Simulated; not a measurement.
**All-electron DFT: TlBH₂**

System: model TlBH₂ built from the wurtzite structure, one site taken by a third element and then distorted.

Theory: development build, DFT, PBE, all-electron full-potential LAPW, scalar-relativistic, point nucleus. k-points 3×3×1 Γ-centred, Fermi–Dirac smearing of 0.15 eV. The mesh is coarse, so the numbers hold for this sampling and aren't converged over the zone. For a metal, stress, forces and moments on so few k-points can be far from the converged ones. The run is spin-unpolarised. Atoms are numbered as listed.

Extended XYZ with forces in eV/Å (energy in eV, pressure in GPa):

```xyz
4
Lattice="3.2474 0.0406 0.0539 -1.5885 2.8614 0.0081 0.0880 0.0660 5.4506" Properties=species:S:1:pos:R:3:forces:R:3 pbc="T T T" free_energy=-551621.6800 pressure=-1.12
Tl    0.3644    2.0578    4.8043   -0.0718   -0.0958   -0.3903
B     1.9111    1.3071    7.2908    0.0937    0.0661    0.1270
H     0.3069    2.1310    6.6856    0.0126   -0.2223    2.3161
H     2.0022    1.1471    9.1583   -0.0344    0.2520   -2.0528
```

Stress tensor (GPa, compression positive):
```
-7.30 -1.11 -1.98
-1.11 -5.11  1.87
-1.98  1.87  9.05
```

TlBH₂: forces and stress of a distorted cell

System: artificial TlBH₂ built from the wurtzite structure, one site taken by a third element and then distorted, one atom being moved towards a neighbour.

Same method, mesh 3×3×1, Γ-centred. Spin-restricted.

Lattice vectors (Å):
```
 3.5071 -0.0738  0.0869
-1.8174  3.0326 -0.1158
 0.1420 -0.1364  5.3544
```

```json
{"atom": "Tl1", "x": "0.8885", "y": "0.1369", "z (fractional)": "0.9879"}
{"atom": "B2", "x": "0.2267", "y": "0.7855", "z (fractional)": "0.4696"}
{"atom": "H3", "x": "0.8928", "y": "0.1309", "z (fractional)": "0.2823"}
{"atom": "H4", "x": "0.2497", "y": "0.7877", "z (fractional)": "0.8507"}
```

Forces in eV/Å:
```
Tl1  -0.121  0.195 -3.435
B2    0.182 -0.034  0.216
H3    0.043 -0.101  3.846
H4   -0.104 -0.060 -0.626
```

Stress xx yy zz yz xz xy in GPa, positive in compression: -7.42 -7.11 20.79 -0.87 1.34 0.95.

```yaml
All-electron_free_energy_E_−_TS_its_zero_hangs_on_the_relativistic_scheme_and_nucleus: -551620.067 eV
Pressure: 2.08 GPa
Largest_force: 3.847 eV/Å
```
